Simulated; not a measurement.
Relaxing vanadium (beta-Sn type)

Theory: DFT, LDA (PW92), plane waves (420 eV) with PAW, scalar-relativistic. (PAW data from PBE, frozen cores regenerated.)

k-point mesh 14×14×9, Fermi-Dirac smearing 0.1 eV, no spin polarisation. Cell and atoms relax.

Starting structure:

```yaml
crystal:
  lattice:
    - [-2.3689760777, 2.3689760777, 1.2934609384]
    - [2.3689760777, -2.3689760777, 1.2934609384]
    - [2.3689760777, 2.3689760777, -1.2934609384]
  atoms:
    - { symbol: V, position: [0.0, 0.0, 0.0] }
    - { symbol: V, position: [0.75, 0.25, 0.5] }
hamiltonian:
  xc: lda
  pseudopotentials:
    kind: paw
    paw:
      V: "pseudopotentials/V.paw"
basis:
  ecutwfc: 420
  fft_grid_basis: typed
kpoints:
  mp_grid: { grid: [14, 14, 9], shift: [0, 0, 0] }
magnetization:
  spin_polarized: false
scf:
  occupations: { method: fermi_dirac, width: 0.1 }
relax:
  max_steps: 60
  f_tol: 0.01
  cell: {}
```

Q: What cell does the relaxation end in?

A: Fddd with a = 2.348 Å, b = 4.928 Å, c = 8.779 Å; 12.70 Å³ per atom against 14.52 at the start (-12.5 %).

The cell has left the beta-Sn structure type; it ends in Fddd.

Q: How much energy does the relaxation gain?

A: 452.3 meV per atom.

Path of the relaxation (the plane waves are chosen anew near the end, which can shift the energy a little):

```json
{"step": "0", "E − E(final) (meV/atom)": "452.28", "V (Å³/atom)": "14.518", "P (GPa)": "-16.50", "max force (eV/Å)": "0.000"}
{"step": "1", "E − E(final) (meV/atom)": "365.31", "V (Å³/atom)": "13.083", "P (GPa)": "-1.55", "max force (eV/Å)": "0.002"}
{"step": "2", "E − E(final) (meV/atom)": "361.68", "V (Å³/atom)": "12.937", "P (GPa)": "0.28", "max force (eV/Å)": "0.002"}
{"step": "3", "E − E(final) (meV/atom)": "359.86", "V (Å³/atom)": "12.915", "P (GPa)": "0.39", "max force (eV/Å)": "0.001"}
{"step": "4", "E − E(final) (meV/atom)": "335.88", "V (Å³/atom)": "12.875", "P (GPa)": "0.47", "max force (eV/Å)": "0.007"}
{"step": "5", "E − E(final) (meV/atom)": "256.80", "V (Å³/atom)": "12.777", "P (GPa)": "0.74", "max force (eV/Å)": "0.009"}
{"step": "6", "E − E(final) (meV/atom)": "160.40", "V (Å³/atom)": "12.612", "P (GPa)": "2.00", "max force (eV/Å)": "0.004"}
{"step": "7", "E − E(final) (meV/atom)": "97.10", "V (Å³/atom)": "12.576", "P (GPa)": "1.55", "max force (eV/Å)": "0.001"}
{"step": "8", "E − E(final) (meV/atom)": "61.82", "V (Å³/atom)": "12.609", "P (GPa)": "-0.12", "max force (eV/Å)": "0.005"}
{"step": "9", "E − E(final) (meV/atom)": "52.41", "V (Å³/atom)": "12.440", "P (GPa)": "1.72", "max force (eV/Å)": "0.002"}
{"step": "10", "E − E(final) (meV/atom)": "52.13", "V (Å³/atom)": "12.594", "P (GPa)": "-1.33", "max force (eV/Å)": "0.001"}
{"step": "11", "E − E(final) (meV/atom)": "51.76", "V (Å³/atom)": "12.513", "P (GPa)": "0.23", "max force (eV/Å)": "0.000"}
{"step": "12", "E − E(final) (meV/atom)": "51.75", "V (Å³/atom)": "12.523", "P (GPa)": "0.01", "max force (eV/Å)": "0.000"}
{"step": "13", "E − E(final) (meV/atom)": "27.74", "V (Å³/atom)": "12.523", "P (GPa)": "2.67", "max force (eV/Å)": "0.000"}
{"step": "14", "E − E(final) (meV/atom)": "8.17", "V (Å³/atom)": "12.535", "P (GPa)": "2.62", "max force (eV/Å)": "0.001"}
{"step": "15", "E − E(final) (meV/atom)": "2.79", "V (Å³/atom)": "12.658", "P (GPa)": "0.49", "max force (eV/Å)": "0.005"}
{"step": "16", "E − E(final) (meV/atom)": "1.21", "V (Å³/atom)": "12.657", "P (GPa)": "0.45", "max force (eV/Å)": "0.004"}
{"step": "17", "E − E(final) (meV/atom)": "1.14", "V (Å³/atom)": "12.688", "P (GPa)": "-0.05", "max force (eV/Å)": "0.001"}
{"step": "18", "E − E(final) (meV/atom)": "1.13", "V (Å³/atom)": "12.685", "P (GPa)": "0.00", "max force (eV/Å)": "0.001"}
{"step": "19", "E − E(final) (meV/atom)": "0.08", "V (Å³/atom)": "12.685", "P (GPa)": "0.19", "max force (eV/Å)": "0.001"}
{"step": "20", "E − E(final) (meV/atom)": "0.01", "V (Å³/atom)": "12.693", "P (GPa)": "0.06", "max force (eV/Å)": "0.002"}
{"step": "21", "E − E(final) (meV/atom)": "0.01", "V (Å³/atom)": "12.698", "P (GPa)": "-0.01", "max force (eV/Å)": "0.001"}
{"step": "22", "E − E(final) (meV/atom)": "0.00", "V (Å³/atom)": "12.698", "P (GPa)": "-0.01", "max force (eV/Å)": "0.001"}
```

The k-point mesh keeps fewer symmetry operations than the starting structure has, so the cell can leave it.

Run time: the run behind this (2 atoms in its input) took 2 min on 2 threads of Arm Neoverse V2. The command was `dft run input.yaml --threads 2 --pin off --max-ram 5120MiB --backend cpu --events-out ev --progress --plain --runs-dir out`. The host was shared with other jobs. The program was a development build.
